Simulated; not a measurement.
Defects and dopants in LaMg

Calculated with a plane-wave PAW code (scalar-relativistic, PAW set soft_2), not measured. The host crystal, relaxed (Kohn–Sham gap 0.00 eV):

```
La Mg
1.0
     3.90847    0.00000    0.00000
     0.00000    3.90847    0.00000
     0.00000    0.00000    3.90847
La Mg
1 1
Direct
  0.00000 0.00000 0.00000
  0.50000 0.50000 0.50000
```

Atoms are relaxed in small periodic supercells at the host's cell. Formation energies are those of the neutral defect, with atoms from and to the elements' standard states and no corrections; they are left out where an element with a U changes, an open 4f shell is known to end too high at times, atoms moved far or the cell holds a carrier in a band. Distances are those to the atoms of the nearest element, out to 1.25 times the shortest (mean and range); atoms of other elements can lie among them. They are left out where the atom moved off its site or the cell is too small to hold the shell. Moments under 0.05 μB aren't shown.

```csv
defect,method,host atoms,formation energy (eV),moment on the added atom (μB),"nearest element, host → defect (Å)",notes
La on a Mg site + Mg on a La site,PBEsol,32,1.12,–,–,c
Eu on a La site,PBEsol,32,?,?,?,a c d
Mg vacancy,PBEsol,32,1.38,–,8 La: 3.38 → 3.32,c
La vacancy,PBEsol,32,1.96,–,8 Mg: 3.38 → 3.20,b
```

Notes: a, 4f shell without a U, which puts 4f levels too near the Fermi level; b, atoms kept the symmetry of the start, so a distorted state could lie lower; c, one start alone; d, open f or d shells may hold a state above the lowest.

Task: What does the calculation give for the withheld row?

Result: formation energy (eV): 0.02; moment on the added atom (μB): 6.85; nearest element, host → defect (Å): 8 Mg: 3.38 → 3.40.

Among the PBEsol rows the formation energy rises in the order Eu on a La site (0.02), La on a Mg site + Mg on a La site (1.12), Mg vacancy (1.38), La vacancy (1.96).

Caveats: small cells.

Wall time of the runs, where recorded: PBEsol cell relaxation (4 runs, 2 atoms), 1.1 to 2.3 s each; PBEsol single point (4 runs, 32 atoms), 5.4 to 10 s each; PBEsol relaxation (4 runs, 31 to 32 atoms), 21 s to 10 min each. They ran on 8 threads of various Arm Neoverse and Intel Xeon processors. Launch command: `dft run input.yaml --threads 8 --pin off --max-ram 14336MiB --backend cpu --events-out ev --progress --plain --runs-dir out`. The times give a sense of scale, and aren't a controlled comparison. The machines were shared, so the times are rough. The program was a development build.
